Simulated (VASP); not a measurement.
AgS: single point with r2SCAN

AgS:

```
Ag S
1.0
     4.19919    0.01428    0.00541
    -2.08723    3.63413    0.03780
     0.00873    0.07544    6.75465
Ag S
2 2
Cartesian
  -0.0713 2.3325 0.0802
  2.1340 1.3138 3.4554
  -0.0648 2.3662 2.5845
  2.0328 1.3388 6.0735
```

The cell was built by a generator and needn't be a form met in nature.

```yaml
Program: VASP 6.6.1
Task: single point
Functional: r2SCAN
Potentials_or_basis: VASP PAW PBE potentials, release 64 (Ag, S)
Cutoff: 520 eV
k_mesh: 5 × 5 × 3, shifted
Occupations: methfessel-paxton, width 0.0957 eV
Spin: no spin polarisation
Dipole_correction: no
Further_INCAR_settings: ALGO = Normal; EDIFF = 1e-06
```

```json
{
  "Pressure": "-5.7 GPa",
  "Largest force": "0.468 eV/Å",
  "Band gap on the k mesh": "none (metal or under the smearing width)",
  "Valence electrons inside the program's atomic spheres": "Ag 9.78, 9.74; S 3.61"
}
```

Forces on the atoms (eV/Å):
```
Ag  -0.025  0.257  0.038
Ag  -0.320 -0.225  0.126
S    0.304  0.282  0.181
S    0.041 -0.313 -0.345
```

Stress tensor (GPa, compression positive):
```
-5.16  0.25 -0.37
 0.25 -6.54 -0.15
-0.37 -0.15 -5.37
```

Levels at points of the mesh, in eV from the Fermi level:
```csv
k point,band 15,band 16,band 17,band 18,band 19,band 20,band 21
"(0.00, 0.50, 0.00)",-1.90,-1.08,-0.02,0.23,4.90,5.25,6.07
```

Wall time 2.4 min on 1 thread of Intel(R) Xeon(R) Platinum 8488C (Sapphire Rapids), on a shared host, peak memory 0.27 GiB.

Caveat: the PAW data sets were made with another functional, which shifts forces and pressure a little; tetrahedron occupations give inexact forces and stress in metals.
